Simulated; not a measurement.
**Piezoelectric tensor of AlGaN2**

The calculation used DFT PBE, scalar-relativistic, plane waves, PAW. Cutoff 420 eV, 12×12×6 k-points (Γ-centred), fixed occupations. No spin polarisation.

Relaxed structure:
```yaml
crystal:
  lattice:
    - [3.17223, 0.00000, 0.00000]
    - [-1.58612, 2.74723, 0.00000]
    - [0.00000, 0.00000, 5.14287]
  atoms:
    - { symbol: Al, position: [0.33333, 0.66667, 0.44019] }
    - { symbol: Ga, position: [0.66667, 0.33333, 0.93816] }
    - { symbol: N, position: [0.66667, 0.33333, 0.55258] }
    - { symbol: N, position: [0.33333, 0.66667, 0.06907] }
```

The structure comes from a generated guess, relaxed at this level; another structure or a mixture of phases may lie lower.

Question: Give the relaxed-ion proper piezoelectric stress tensor e_iJ (C/m², Voigt columns xx yy zz yz xz xy).

Answer:
```
x    0.00  0.00  0.00  0.00  0.27  0.04
y    0.04 -0.04  0.00  0.27  0.00  0.00
z    0.44  0.44 -0.91  0.00  0.00  0.00
```
Signs follow the orientation of the cell as given.

Question: With the elastic constants (GPa, Voigt order)
```
347.7 120.4  87.1  -1.8   0.0   0.0
120.4 347.7  87.1   1.8   0.0   0.0
 87.1  87.1 365.4   0.0   0.0   0.0
 -1.8   1.8   0.0  96.5   0.0   0.0
  0.0   0.0   0.0   0.0  96.5  -1.8
  0.0   0.0   0.0   0.0  -1.8 113.6
```
find the strain coefficients d = e·C⁻¹ (pC/N).

Answer:
```
x    0.00  0.00  0.00  0.00  2.81  0.42
y    0.21 -0.21  0.00  2.81  0.00  0.00
z    1.55  1.55 -3.24  0.00  0.00  0.00
```

Run time: the PBE elastic-constant run behind this (4 atoms in its input) needed 5.6 min on one thread of Intel Xeon 6975P-C (Granite Rapids), with a peak memory of 0.62 GiB. Command: `dft run input.yaml --threads 1 --pin off --max-ram 2560MiB --backend cpu --events-out ev --progress --plain --runs-dir out`. The host was shared, and the program was a development build.
